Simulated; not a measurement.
Relaxed sheet of TaSeS (a trial structure of the 1T type), cell area A = 10.020 Å²:

```
CELL_PARAMETERS angstrom
3.40144 0.00000 0.00000
-1.70072 2.94574 0.00000
0.00000 0.00000 32.00000
ATOMIC_POSITIONS crystal
Ta 0.00000 0.00000 0.50217
S 0.33333 0.66667 0.54894
Se 0.66667 0.33333 0.44889
```

All numbers below come from DFT PBE+D3(BJ), scalar-relativistic, plane waves, PAW. Plane waves to 420 eV, a k mesh through Γ of 15×15×1 on the computed 3-atom cell and Gaussian smearing (0.10 eV); no spin polarisation. The sheet is isolated along c (Coulomb cut-off).

Under biaxial strain, atoms relaxed, stress positive in compression; ΔE is the free energy at this smearing, of which the stress is the derivative:

```csv
strain (%),σxx (N/m),σyy (N/m),ΔE (meV/cell),thickness (Å)
-2,2.414,2.414,29.76,3.261
+2,-2.118,-2.118,27.77,3.144
```

(1) Which in-plane elastic constants follow from the stresses?

(2) Do the energies agree?

(3) The unstrained thickness between the outer atoms is 3.202 Å. How does it respond?

Spin polarisation was left out, and a magnetic state may lie lower.

Answers

(1) With εxx = εyy = ε the tension along x is (C11 + C12)ε. The central difference gives C11 + C12 = (2.414 − (-2.118))/0.04 = 113.3 N/m and C22 + C12 = 113.3 N/m. The layer modulus for a change of area, (C11 + C22 + 2C12)/4, is 56.6 N/m.

(2) The second difference [ΔE(−ε) + ΔE(+ε)]/(A·ε²) = (29.76 + 27.77) meV/(10.020 Å² × 0.0004) × 16.02 N/m per eV/Å² = 229.9 N/m should equal C11 + C22 + 2C12 = 226.6 N/m; they differ by 1.5 %, so the two routes agree. The stress in compression and in tension differ in size because of the third-order constants.

(3) d ln t/dε = (3.144 − 3.261)/(3.202 × 0.04) = -0.91: the sheet thins as it is stretched, as its bonds turn towards the plane.

Wall-clock times with 3 atoms in the input, where recorded: PBE+D3(BJ) relaxation (5 runs), 1.7 to 1.9 min each; PBE+D3(BJ) cell relaxation, 1.9 min. They ran on one thread (processor not recorded). Each time covers all that its run computed. The program was a development build.
